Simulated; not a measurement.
An input:

```yaml
crystal:
  lattice:
    - [2.9149962659, 0.0, 0.0]
    - [-1.457498133, 2.5244608182, 0.0]
    - [0.0, 0.0, 9.6204644825]
  atoms:
    - { symbol: Ag, position: [0.3333333333, 0.6666666667, 0.25] }
    - { symbol: Ag, position: [0.6666666667, 0.3333333333, 0.75] }
    - { symbol: Ag, position: [1.0, 0.0, 0.0] }
    - { symbol: Ag, position: [1.0, 0.0, 0.5] }
hamiltonian:
  xc: revpbe
  pseudopotentials:
    kind: paw
    paw:
      Ag: "pseudopotentials/Ag.paw"
basis:
  ecutwfc: 420
  fft_grid_basis: typed
kpoints:
  mp_grid: { grid: [14, 14, 4], shift: [0, 0, 0] }
magnetization:
  spin_polarized: false
scf:
  occupations: { method: fermi_dirac, width: 0.1 }
  lower_state_search: "off"
output:
  stress: true
```

Terminal output

```
Engine: dft, x86_64-unknown-linux-gnu
Pseudopotentials: kind: paw
Pseudopotential: Ag, paw, valence charge 19, recommended cutoff 420 eV (normal) 
Functional definition: revPBE
  parameter kappa = 1.245
  parameter beta = 0.06672455060314922
  exchange = pbe_x(kappa = kappa, mu = beta*pi^2/3)
  correlation = pbe_c(beta = beta)
Crystal: 4 atoms, lattice volume = 70.795 Å³
Basis set: ecut = 420 eV, 1389 PW (Γ)
Bands: 43, of which v1, the nominal top of the filled ones, is band 38 counted from 1 (37 counted from 0)
Symmetry: 24 space group operations
Space group: P63/mmc (ITA 194), of the structure as read, at distance tolerance 4.1e-5 Å
k-points: 72 of 784
Non-local potential: Ag, projectors of the file, l = 0: 3, l = 1: 2, l = 2: 2, l = 3: 1
PAW form: soft (Blöchl's): semilocal exchange-correlation on the pseudo side does not see the compensation charge
PAW frozen core: Ag, regenerated for the run's functional, and the local potential with it (the file was generated under x = pbe(κ = 0.804, μ = 0.2195149727645171), c = pbe(β = 0.06672455060314922))
PAW one-centre angular grid: Ag, 590 points (default); XC on 64 Gauss nodes
Initial density: superposition of atomic densities (neutral atoms: chi_scale 0, normalization atom), corrected by the library's trained network
Initial wavefunctions: pseudopotential atomic-orbital guess
Functional: x = revpbe(κ = 1.245, μ = 0.2195149727645171), c = pbe(β = 0.06672455060314922)
SCF iter   1: F=—  HF=-30384.928683 eV  |F-HF|=—  |Δ(HF+E_count)|=         —  Δρ=4.11e-3  dr2=1.07e-2  ethr=1.77e-3  ⟨swp⟩=5.2  Hψ=9362  notcnv=0
SCF iter   2: F=—  HF=-30384.927827 eV  |F-HF|=—  |Δ(HF+E_count)|=   8.56e-4  Δρ=1.37e-3  dr2=9.53e-4  ethr=1.41e-5  ⟨swp⟩=2.1  Hψ=5056  notcnv=0
SCF iter   3: F=—  HF=-30384.927841 eV  |F-HF|=—  |Δ(HF+E_count)|=   1.38e-5  Δρ=5.56e-4  dr2=1.09e-4  ethr=1.25e-6  ⟨swp⟩=2.2  Hψ=4058  notcnv=0
SCF iter   4: F=—  HF=-30384.927882 eV  |F-HF|=—  |Δ(HF+E_count)|=   4.12e-5  Δρ=7.98e-5  dr2=3.12e-6  ethr=1.43e-7  ⟨swp⟩=2.1  Hψ=4773  notcnv=0
SCF iter   5: F=—  HF=-30384.927873 eV  |F-HF|=—  |Δ(HF+E_count)|=   9.78e-6  Δρ=2.24e-5  dr2=5.19e-7  ethr=4.11e-9  ⟨swp⟩=2.0  Hψ=5601  notcnv=0
SCF iter   6: F=-30384.927873 eV  HF=-30384.927873 eV  |F-HF|=4.61e-8  |Δ(HF+E_count)|=   7.75e-8  Δρ=1.04e-5  dr2=6.81e-8  ethr=1.32e-10  ⟨swp⟩=4.1  Hψ=10477  notcnv=0
SCF 1 converged in 6 iterations: F = -30384.927873 eV  dr2 = 6.81e-8
SCF converged after 6 iterations
Free energy (F): -30384.927873 eV
Harris-Foulkes:  -30384.927873 eV  (|F-HF|=4.61e-8)
Internal energy: -30384.889331 eV  (E = F + TS)
E sigma→0 (E₀):  -30384.908602 eV
Entropy (-TS):   -0.038541 eV (-9.635 meV/atom)
Fermi energy:    16.621239 eV
--- Per-component energies (eV) ---
  E_band       = -984.378705
  E_kinetic    = 2108.799694
  E_local      = -9009.482590  (includes V_loc(G=0)·N_el)
  E_nonlocal   = 317.454441
  E_hartree    = 4091.547154
  E_xc         = -739.952540
  E_vxc        = -939.014391  (∫ρ·V_xc dr)
  E_paw        = -15630.790532  (= ΣΔE_a)
  E_vpaw       = -1645.222918  (= ΣTr[D̂ρ^β])
  E_aug_tail   = 0.001353  (compensation charges beyond the density's cutoff)
  E_ewald      = -11522.148474
  E_core_change = -0.317837  (= ΣΔE_core)
  E_smearing   = -0.038541  (= −TS)
  E_closure    = 0.000000  (closes the sum)
  Σ components = -30384.927873   (vs F -30384.927873, Δ=0.00e0)
--- Stress (GPa, compression-positive) ---
        4.193356       0.000000       0.000000
        0.000000       4.193356       0.000000
        0.000000       0.000000       2.911241
  P = ⅓ Tr σ = 3.7660 GPa (37.660 kbar)
```

Time and hardware: the revPBE equation of state behind this (4 atoms in its input) took 3.3 s of wall time on 2 threads (processor not recorded). The program was a development build.
